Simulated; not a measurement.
**B₁₃C₂: Electrostatic potentials at the B nuclei**

Cell: a computed structure from the Materials Project (it need not be an observed phase), its atoms then relaxed with PBE in this cell.

```cif
data_B13C2
_symmetry_space_group_name_H-M 'R-3m:H'
_symmetry_Int_Tables_number 166
_cell_length_a 5.6487
_cell_length_b 5.6487
_cell_length_c 12.0875
_cell_angle_alpha 90.000
_cell_angle_beta 90.000
_cell_angle_gamma 120.000
loop_
_atom_site_label
_atom_site_type_symbol
_atom_site_symmetry_multiplicity
_atom_site_Wyckoff_symbol
_atom_site_fract_x
_atom_site_fract_y
_atom_site_fract_z
B1 B 3 b 0.0000 0.0000 0.5000
B2 B 18 h 0.1618 0.8382 0.6418
B8 B 18 h 0.8946 0.1054 0.1133
C C 6 c 0.0000 0.0000 0.6194
```

One atom of each set is listed; the run and its k-mesh use a cell of 15 atoms with edges of 5.18, 5.18, 5.18 Å.

Level of theory: DFT, r2SCAN, plane waves and PAW (field gradients read without the response of the frozen cores, which leaves them typically 4 to 6 % off), scalar-relativistic, 500 eV cutoff, Γ-centred 7×7×7 k-points, Fermi–Dirac smearing 0.05 eV.

The potential at a nucleus is that of all electrons and the other nuclei. A higher potential binds the core electrons more strongly, so differences between sites of one element are the initial-state part of core-level shifts.

Q: Rank the B sites by the potential at the nucleus, lowest first, and give each against the lowest.
A. B2: 1 C at 1.61 Å, 5 B at 1.78–1.81 Å
B. B1: 2 C at 1.44 Å, angle 180°
C. B8: 6 B at 1.76–1.81 Å

A: C (0.00 V), A (0.31 V), B (0.83 V).

The largest force is 0.3 eV/Å, so the atoms aren't at the calculated equilibrium and relaxing them would move these values.

Run time: the run behind this (15 atoms in its input) took 14 s on one thread of AMD EPYC 9R14 (Zen 4), with a peak memory of 0.76 GiB. The command was `dft run input.yaml --threads 1 --pin off --max-ram 3072MiB --backend cpu --events-out ev --progress --plain --runs-dir out`. The host was shared with other jobs. The program was a development build.
